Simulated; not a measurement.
The calculation used DFT PBE, scalar-relativistic, plane waves, PAW. Settings: cutoff 420 eV, Γ-centred meshes spaced at most about 0.3 Å⁻¹ (2π included), Gaussian smearing. No spin polarisation.

Each guess is relaxed in cell and atoms at zero pressure, on a coarse mesh first where it starts far from rest and then on a converged one. The steps can't lower the symmetry of the start, but it can rise. Energies are static (0 K, no zero-point motion).

Two unrelaxed guesses for BeZn₃Se₄:

A.

Space group P-43m (No. 215). a = 5.476 Å, b = 5.476 Å, c = 5.476 Å, α = 90.00°, β = 90.00°, γ = 90.00°
```tsv
atom	site	symmetry	x	y	z
Be	1a	-43m	0.0000	0.0000	0.0000
Zn	3c	-42.m	0.0000	0.5000	0.5000
Se	4e	.3m	0.2500	0.2500	0.7500
```

B.

Space group P-43m (No. 215). a = 5.476 Å, b = 5.476 Å, c = 5.476 Å, α = 90.00°, β = 90.00°, γ = 90.00°
```json
{"atom": "Be", "site": "1b", "symmetry": "-43m", "x": "0.5000", "y": "0.5000", "z": "0.5000"}
{"atom": "Zn", "site": "3d", "symmetry": "-42.m", "x": "0.0000", "y": "0.0000", "z": "0.5000"}
{"atom": "Se", "site": "4e", "symmetry": ".3m", "x": "0.2500", "y": "0.2500", "z": "0.2500"}
```

Task: Do they relax into the same structure? If not, which is lower?

Result: Yes. Both fall into one structure. A: P-43m at 20.5 Å³/atom → P-43m at 21.9 Å³/atom; B: P-43m at 20.5 Å³/atom → P-43m at 21.9 Å³/atom. Conventional cell: a = 5.592 Å. Be is surrounded by 4 Se at 2.28 Å; Zn has 4 Se at 2.47 Å; Se is surrounded by 1 Be at 2.28 Å and 3 Zn at 2.47 Å.

```yaml
crystal:
  lattice:
    - [5.59191, 0.00000, 0.00000]
    - [0.00000, 5.59191, 0.00000]
    - [0.00000, 0.00000, 5.59191]
  atoms:
    - { symbol: Be, position: [0.00000, 0.00000, 0.00000] }
    - { symbol: Zn, position: [0.00000, 0.50000, 0.50000] }
    - { symbol: Zn, position: [0.50000, 0.00000, 0.50000] }
    - { symbol: Zn, position: [0.50000, 0.50000, 0.00000] }
    - { symbol: Se, position: [0.23557, 0.23557, 0.76443] }
    - { symbol: Se, position: [0.23557, 0.76443, 0.23557] }
    - { symbol: Se, position: [0.76443, 0.23557, 0.23557] }
    - { symbol: Se, position: [0.76443, 0.76443, 0.76443] }
```

Ends held by symmetry can be saddle points. This end isn't the lowest form computed: that has Be and Zn ordered on zinc blende sites, space group I-42m (No. 121) and lies 7 meV/atom below it. Some types were kept out of the candidates beforehand, so the set may lack a known form.
